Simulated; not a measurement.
**Structure search for Sr2Br**

These are results of DFT PBE, scalar-relativistic, plane waves, PAW, not measurements. All cells share a 420 eV cutoff and Γ-centred k meshes spaced at most about 0.3 Å⁻¹ (about 0.25 or finer for metals, 2π included). No spin polarisation.

Energies over the elements count from the elements' standard structures at the same level, with no fitted energy shifts. The references include crystalline Br.

Temperature and zero-point effects are left out. The comparison covers the computed candidates alone. In P4/mmm, P6/mmm an odd number of electrons in the primitive cell allows no gap without spin; a larger cell or a magnetic state could open one. A magnetic state wasn't ruled out in cells without spin, among them Pmmn, P4/mmm, P6/mmm. The reference form of Br is held partly by dispersion forces, which this level lacks.

Invented guesses were relaxed alike, and ends that match in structure were merged. ΔE counts from the first row. Coordination counts Br atoms around Sr (those within 1.25 times the shortest such distance or 1.15 times the sum of covalent radii; the shortest distance is added where it is long for a bond). The ends were matched against large subsets of the Crystallography Open Database and the Materials Project, so a missing match doesn't prove that a structure is unreported.

| # | reached from | type and space group | atoms | Å³/atom | coordination | ΔE (meV/atom) | gap on mesh (eV) | in databases |
| --- | --- | --- | --- | --- | --- | --- | --- | --- |
| 1 | B2Ru type (Pmmn) | Pmmn (No. 59) | 6 | 42.8 | Sr 3 | 0 | 0.00 | no match |
| 2 | Hg2Rh type (P4/mmm) | P4/mmm (No. 123) | 3 | 44.3 | Sr 4 | 218 | 0.00 | no match |
| 3 | random cell | P6/mmm (No. 191) | 3 | 49.9 | Sr 3 from 3.7 Å | 448 | 0.00 | no match |

The lowest: Space group Pmmn (No. 59), orthorhombic, a = 4.093 Å, b = 7.697 Å, c = 8.162 Å. Around Sr lie 3 Br at 3.31–3.47 Å and 6 Sr at 3.84–4.09 Å; Br is surrounded by 6 Sr at 3.31–3.47 Å. Its energy over the elements is −0.83 eV/atom. A negative formation energy is needed for stability but isn't enough: competing phases decide. An observed structure of this formula, if there is one, may be missing.

```cif
data_structure
_symmetry_space_group_name_H-M 'Pmmn:1'
_symmetry_Int_Tables_number 59
_cell_length_a 4.0926
_cell_length_b 7.6967
_cell_length_c 8.1617
_cell_angle_alpha 90.000
_cell_angle_beta 90.000
_cell_angle_gamma 90.000
_cell_volume 257.09
loop_
_atom_site_label
_atom_site_type_symbol
_atom_site_symmetry_multiplicity
_atom_site_Wyckoff_symbol
_atom_site_fract_x
_atom_site_fract_y
_atom_site_fract_z
_atom_site_occupancy
Sr1 Sr 4 e 0.00000 0.75064 0.28898 1
Br1 Br 2 a 0.00000 0.00000 0.95920 1
```

The second: Space group P4/mmm (No. 123), tetragonal, a = 5.766 Å, c = 3.998 Å. Around Sr lie 4 Br at 3.51 Å and 6 Sr at 4.00–4.08 Å; around Br lie 8 Sr at 3.51 Å and 2 Br at 4.00 Å. Counting Br atoms around Sr, the first has Sr 3 and the second has Sr 4. Cells relaxed within their symmetry can be saddle points. Some structure types and database cells were kept out of the candidates from the start, so a known form may be missing.
